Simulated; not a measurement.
Structure search for Bi3S

Level of theory: DFT PBE, scalar-relativistic, plane waves, PAW. Settings: cutoff 420 eV, Γ-centred meshes spaced at most about 0.3 Å⁻¹, and about 0.25 Å⁻¹ or finer for metals (2π included), Gaussian smearing. No spin polarisation.

Formation energies are uncorrected and refer to the elements' standard structures at the same level.

Temperature and zero-point effects are left out. Larger cells and other orderings weren't all tried, so the list isn't exhaustive. Spin–orbit coupling, which can matter for Bi, is left out. In P-6m2, P4/mmm, Fm-3m, Pm-3m an odd number of electrons in the primitive cell allows no gap without spin; a larger cell or a magnetic state could open one. The reference form of S is held partly by dispersion forces, which this level lacks.

Invented guesses were relaxed alike, and ends that match in structure were merged. ΔE counts from the first row. Coordination counts Bi atoms around S (those within 1.25 times the shortest such distance or 1.15 times the sum of covalent radii, 1.27 where that leaves under three; a plus sign parts nearer from farther groups; the shortest distance is added where it exceeds 1.18 times the sum of covalent radii). The ends were matched against large subsets of the Crystallography Open Database and the Materials Project, so a missing match doesn't prove that a structure is unreported.

```
#         reached from          type and space group  atoms  Å³/atom      coordination  ΔE (meV/atom)  gap on mesh (eV)  in databases
1   LiMg3 type (P-6m2)               P-6m2 (No. 187)      4     28.2               S 6              0              0.00      no match
2  MnFe3 type (P4/mmm)              P4/mmm (No. 123)      4     27.5    S 8 from 3.1 Å             49              0.00      no match
3          random cell  BiF3 (D0_3), Fm-3m (No. 225)      4     27.5  S 8+6 from 3.3 Å             86              0.00      no match
4   GdIn3 type (Pm-3m)               Pm-3m (No. 221)      4     27.9   S 12 from 3.4 Å            269              0.00      no match
```

The lowest: Space group P-6m2 (No. 187), hexagonal, a = 3.625 Å, c = 9.910 Å. Bi on a site of symmetry -6m2 is surrounded by 12 Bi at 3.56–3.63 Å; Bi on a site of symmetry 3m has 3 S at 2.95 Å, 9 Bi at 3.56–3.63 Å and 1 Bi at 4.16 Å; S is surrounded by 6 Bi at 2.95 Å and 6 S at 3.63 Å. Its energy over the elements is +0.06 eV/atom. A positive value: parting into the elements would lower its energy. An observed structure of this formula, if there is one, may be missing.

```
Bi S
1.0
     3.62519    0.00000    0.00000
    -1.81259    3.13950    0.00000
     0.00000    0.00000    9.91026
Bi S
3 1
Cartesian
  1.8126 1.0465 0.0000
  0.0000 0.0000 7.0357
  0.0000 0.0000 2.8745
  1.8126 1.0465 4.9551
```

The second: Space group P4/mmm (No. 123), tetragonal, a = 3.713 Å, c = 7.967 Å. Bi on a site of symmetry 4mm is surrounded by 4 S at 3.14 Å, 5 Bi at 3.45–3.46 Å and 4 Bi at 3.71 Å; around Bi on a site of symmetry 4/mmm lie 8 Bi at 3.46 Å, 4 Bi at 3.71 Å and 2 S at 3.98 Å; S is surrounded by 8 Bi at 3.14 Å, 4 S at 3.71 Å and 2 Bi at 3.98 Å. Counting Bi atoms around S, the first has S 6 and the second has S 8 from 3.1 Å. Cells relaxed within their symmetry can be saddle points. Some types were kept out of the candidates beforehand, so the set may lack a known form.
